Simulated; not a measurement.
**Equation of state of cadmium, simple cubic**

Method: DFT, revPBE, plane waves (420 eV) with PAW, scalar-relativistic. The PAW files were generated under PBE, with cores re-solved for the functional.

The cell is scaled uniformly from the relaxed one, with fractional coordinates and shape fixed. Energies are extrapolated to zero smearing, pressures are those at the given smearing. Magnetic state: spin not included.

| V (Å³/atom) | E − E₀ (meV/atom) | P (GPa) |
| --- | --- | --- |
| 24.823 | 45.1 | 4.74 |
| 25.952 | 19.0 | 2.77 |
| 27.080 | 4.9 | 1.28 |
| 28.208 | 0.1 | 0.14 |
| 29.337 | 2.2 | -0.72 |
| 30.465 | 9.7 | -1.36 |
| 31.593 | 21.1 | -1.82 |

Problem. Fit a third-order Birch-Murnaghan equation.

Solution. V₀ = 28.38 Å³/atom, B₀ = 24 GPa, B₀′ = 5.9.

Time and hardware: 7 timed runs behind this (revPBE equation of state) needed 1.5 to 2.6 s of wall time each (median 1.9 s), on 2 threads (processor not recorded). The program was a development build.
